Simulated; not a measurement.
# Li: energy above lowest point and pressure against volume per atom

Results calculated with a development build, not measured. Equation of state of a cubic crystal from periodic Kohn-Sham density functional theory without spin; pressure of the converged LAPW basis.

Cell of the first row (space group Im-3m, No. 229):
```
CELL_PARAMETERS angstrom
-1.67040 1.67040 1.67040
1.67040 -1.67040 1.67040
1.67040 1.67040 -1.67040
ATOMIC_POSITIONS crystal
Li 0.00000 0.00000 0.00000
```

Settings of every row: formula Li; structure type bcc; functional r2SCAN; spin treatment none; k mesh 14x14x14; occupation method fermi-dirac; occupation width 0.1 eV; datasets all-electron LAPW; dirac inner shells no; nucleus point.

```
row  volume per atom (Å³)  energy above lowest point (meV/atom)  pressure (GPa)
  1                18.645                                 13.42           1.943
  2                19.253                                  7.19           1.359
  3                19.861                                     ?               ?
  4                20.469                                  0.72           0.393
  5                21.077                                     0          -0.006
```

Question: what energy above lowest point and pressure should row 3 give?

Worked fit of energy above lowest point. Take u = (V_r/V)^(2/3) − 1 with V_r = 19.861 Å³ an atom, which is twice the finite (Eulerian) strain; such expansions in the strain, on which the Birch-Murnaghan equation of state is built, carry the rest volume and the bulk modulus. The shown rows have u = 0.04302, 0.02094, -0.0199, -0.03884. Least squares give energy above lowest point = 3.045 + 155.78 × u + 1987.7 × u² meV/atom; a straight line predicts inner rows, each left out in turn, worse (root mean square 1.9 against 0.03 meV/atom). The rows lie off it by -0.01, 0.01, -0.01, 0.01. The withheld row has u = 0, so the fit gives 3.045 + 155.78 × (0) + 1987.7 × (0)² = 3.04 meV/atom.

The calculation gave 3.03 meV/atom. The fit lies 0.01 meV/atom (0.075 % of the column's range) above it, one unit of the last digit.

Worked fit of pressure. Take u = (V_r/V)^(2/3) − 1 with V_r = 19.861 Å³ an atom, which is twice the finite (Eulerian) strain; such expansions in the strain, on which the Birch-Murnaghan equation of state is built, carry the rest volume and the bulk modulus. The shown rows have u = 0.04302, 0.02094, -0.0199, -0.03884. Least squares give pressure = 0.8454 + 23.622 × u + 43.92 × u² GPa; a straight line predicts inner rows, each left out in turn, worse (root mean square 0.043 against 0.00073 GPa). All shown rows lie on it to the printed digit. The pressure vanishes at u = -0.0386, or V = 21.07 Å³ an atom, and there the bulk modulus at fixed shape and fractions is B = −V dP/dV = (2/3)(1 + u) dP/du = 13 GPa. The withheld row has u = 0, so the fit gives 0.8454 + 23.622 × (0) + 43.92 × (0)² = 0.845 GPa.

The calculation gave 0.845 GPa. The fit meets it to the printed digit.
